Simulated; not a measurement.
**What a trial cell of LiPt2 relaxes into**

These are results of DFT PBE, scalar-relativistic, plane waves, PAW, not measurements. Cutoff 420 eV, Γ-centred k mesh, Gaussian smearing, no spin polarisation in the final step.

The start is a random cell of LiPt2 with space group Pmc2_1 (No. 26), drawn with lower limits on the distances.

```yaml
crystal:
  lattice:
    - [5.74483, 0.00000, 0.00000]
    - [0.00000, 3.81376, 0.00000]
    - [0.00000, 0.00000, 5.89024]
  atoms:
    - { symbol: Li, position: [0.50000, 0.91486, 0.04257] }
    - { symbol: Li, position: [0.50000, 0.08514, 0.54257] }
    - { symbol: Pt, position: [0.27025, 0.25000, 0.19074] }
    - { symbol: Pt, position: [0.72975, 0.25000, 0.19074] }
    - { symbol: Pt, position: [0.27025, 0.75000, 0.69074] }
    - { symbol: Pt, position: [0.72975, 0.75000, 0.69074] }
```

Steps on the 4×4×4 mesh (6 atoms). 12 of 17 steps are shown, and the free energy counts from the last. Trial steps that were taken back and renewals of the plane-wave basis can be among the rows.

```csv
step,ΔF (meV/atom),V (Å³/atom),P (GPa),largest force component (eV/Å)
1,1609.4,21.51,-2.60,3.691
2,1145.7,18.84,-6.03,2.289
4,664.9,15.99,-1.60,0.649
5,533.1,15.35,-0.95,0.237
7,236.5,14.45,2.16,0.270
8,118.6,14.17,5.55,0.156
10,38.5,14.62,2.88,0.149
11,148.5,16.50,-14.61,0.374
13,30.1,14.79,0.08,0.006
14,10.1,14.79,2.17,0.059
16,0.1,15.27,-0.11,0.008
17,0.0,15.27,-0.11,0.008
```

Steps on the 6×6×4 mesh (3 atoms). 6 of 6 steps are shown, and the free energy counts from the last.

```tsv
step	ΔF (meV/atom)	V (Å³/atom)	P (GPa)	largest force component (eV/Å)
1	7.9	15.21	2.65	0.038
2	4.0	15.49	-2.48	0.075
3	0.9	15.26	-0.99	0.005
4	0.5	14.99	0.55	0.065
5	0.0	15.08	0.03	0.001
6	0.0	15.08	0.02	0.001
```

Steps on the 18×18×8 mesh (3 atoms). 4 of 6 steps are shown, and the free energy counts from the last.

| step | ΔF (meV/atom) | V (Å³/atom) | P (GPa) | largest force component (eV/Å) |
| --- | --- | --- | --- | --- |
| 1 | 5.7 | 15.08 | -0.66 | 0.145 |
| 2 | 0.6 | 15.15 | 0.96 | 0.078 |
| 3 | 0.0 | 15.22 | -0.06 | 0.019 |
| 6 | 0.0 | 15.22 | 0.01 | 0.000 |

A final relaxation ran on a 18×18×8 mesh. The relaxed crystal, P-6m2 (No. 187):

```cif
data_structure
_symmetry_space_group_name_H-M 'P-6m2'
_symmetry_Int_Tables_number 187
_cell_length_a 2.6903
_cell_length_b 2.6903
_cell_length_c 7.2827
_cell_angle_alpha 90.000
_cell_angle_beta 90.000
_cell_angle_gamma 120.000
_cell_volume 45.65
loop_
_atom_site_label
_atom_site_type_symbol
_atom_site_symmetry_multiplicity
_atom_site_Wyckoff_symbol
_atom_site_fract_x
_atom_site_fract_y
_atom_site_fract_z
_atom_site_occupancy
Li1 Li 1 b 0.00000 0.00000 0.50000 1
Pt1 Pt 2 i 0.66667 0.33333 0.20626 1
```

```yaml
Volume_per_atom: 15.22 Å³
Density: 14.44 g/cm³
Energy_over_the_elements: -0.32 eV/atom
Gap_on_the_18×18×8_mesh: 0 eV (a metal)
```

The zero of energy is the elements' standard structures at the same level; no fitted shifts are applied.

The final run used a 18×18×8 mesh on its 3-atom cell and 0.10 eV smearing. For metals, differences of a few meV/atom aren't resolved. Spin–orbit coupling is left out.

A structure relaxed within its symmetry needn't be a true minimum.

Cost: 3 runs of about 6 core-minutes in all, on Arm Neoverse V1 (shared hosts).